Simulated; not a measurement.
This trial cell of Si2As3 was written down by chemical analogy (Imm2, No. 44). Its size is a guess.

```xyz
5
Lattice="-1.9100 5.7300 2.7000 1.9100 -5.7300 2.7000 1.9100 5.7300 -2.7000" Properties=species:S:1:pos:R:3 pbc="T T T"
Si    0.0000    7.6400    0.0000
Si    0.0000    3.8200    0.0000
As    1.9100    3.8200    1.3500
As    0.0000    1.9100    4.0500
As    1.9100    0.0000    1.3500
```

Theory: DFT PBE, scalar-relativistic, plane waves, PAW. Cutoff 420 eV, Gaussian smearing, Γ-centred meshes. Cell and atoms relax first on a coarse mesh, the cell is then made exact in the group found at 0.06 to 0.08 Å, and last on a converged mesh; the steps can't lower the symmetry of their start. No spin polarisation.

A guess keeps its type if space group and coordination stay and the shape of the cell changes little (axis ratios within about 15 %, angles within 6°); the volume may change.

Question: Will the relaxed cell still be of the starting type?

Answer: It keeps its type. The symmetry stays Imm2 (No. 44). The volume per atom shrinks by 2.0 %, from 23.6 to 23.2 Å³. The shortest distance goes from 2.34 Å (Si–As) to 2.38 Å (Si–As). Counting neighbours within 15 % of an atom's shortest distance, the start has As 2/3, Si 4 and the end As 2/3, Si 4.

The last run used a 10×10×10 mesh for its 5-atom cell and Gaussian smearing of 0.10 eV. An odd number of electrons in the primitive cell allows no gap without spin; a larger cell or a magnetic state could open one. The cell is a metal run without spin; a magnetic state may lie lower. A structure relaxed within its symmetry needn't be a true minimum. Another cell of the same search, in P-3m1, lies 114 meV/atom lower, so this cell isn't the stable form at this level.

In counts of neighbours, a slash parts the counts of unlike sites.

Run times: 3 of the runs behind this (PBE cell relaxation; inputs of 5 to 10 atoms) needed 76 s to 10 min of wall time each, on one thread of Intel Xeon at 2.5 GHz (Skylake/Cascade Lake). Launch command: `dft run input.yaml --threads 1 --pin off --max-ram 2560MiB --backend cpu --events-out ev --progress --plain --runs-dir out`. The hosts were shared with other jobs. The program was a development build.
